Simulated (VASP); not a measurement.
A run of VASP 6.6.1 is set up as follows.

File POSCAR:

```
GaSb
1.0
    0.0000000000      3.0530407941      3.0530407941
    3.0530407941      0.0000000000      3.0530407941
    3.0530407941      3.0530407941      0.0000000000
Ga Sb
1 1
Direct
    0.0000000000      0.0000000000      0.0000000000
    0.2500000000      0.2500000000      0.2500000000
```

File INCAR.step1:

```
  PREC = Accurate
  ENCUT = 550
  ISMEAR = 0
  SIGMA = 0.01
  LREAL = False
  LASPH = True
  NELM = 120
  NBANDS = 16
  GGA = PE
  ALGO = Normal
  EDIFF = 1E-5
  LWAVE = True
  LCHARG = False
  GGA_COMPAT = False
```

INCAR.step2

```
  PREC = Accurate
  ENCUT = 550
  EDIFF = 1E-6
  ISMEAR = 0
  SIGMA = 0.01
  LREAL = False
  LASPH = True
  NELM = 120
  ALGO = Normal
  ISIF = 2
  LWAVE = False
  LCHARG = False
  METAGGA = R2SCAN
  LMIXTAU = True
  IVDW = 13
  VDW_S6 = 1.0
  VDW_S8 = 0.6018749
  VDW_A1 = 0.51559235
  VDW_A2 = 5.77342911
  NBANDS = 16
  ISTART = 1
  GGA_COMPAT = False
```

File KPOINTS:

```
regular mesh
0
Gamma
  5 5 5
```

Potentials or basis: VASP PAW PBE potentials, release 64 (Ga_d, Sb).

Command:

```sh
$ cat potpaw_PBE.64/Ga_d/POTCAR potpaw_PBE.64/Sb/POTCAR > POTCAR
$ cp INCAR.step1 INCAR
$ mpirun -np 1 vasp_std > vasp.out
$ cp INCAR.step2 INCAR
$ mpirun -np 1 vasp_std > vasp.out
```

Q: Predict the pressure.

A: 0.1 GPa.

Q: What does it give for the dispersion energy per atom?

A: -0.143 eV.

Q: What does it give for the band gap on the k mesh?

A: 0.49 eV.

Caveat: semilocal functionals underestimate gaps, and a narrow one can read as zero; the PAW data sets were made with another functional, which shifts forces and pressure a little; spin-orbit coupling is left out, which moves the levels of the heavy elements; an odd mesh through Γ misses points on the zone boundary, where band edges can lie.

**What was measured.**

A printed reference work, data compilation reports, for a bulk crystal of GaSb at 4.2 K: band gap 0.811 eV (direct).

A measured gap of GaSb is 0.811 eV (direct; 4.2 K; a printed reference work, data compilation); the calculated 0.49 eV misses it by -0.32 eV. Spin-orbit coupling on Ga, Sb is left out. The value is that of r2SCAN+D4 on a finite k mesh, which can miss the band edges, without temperature or zero-point motion.

Timing: the r2SCAN+D4 single point behind this (2 atoms in its input) took 76 s of wall time on one MPI rank of Intel Xeon (Emerald Rapids). The host was shared with other jobs.
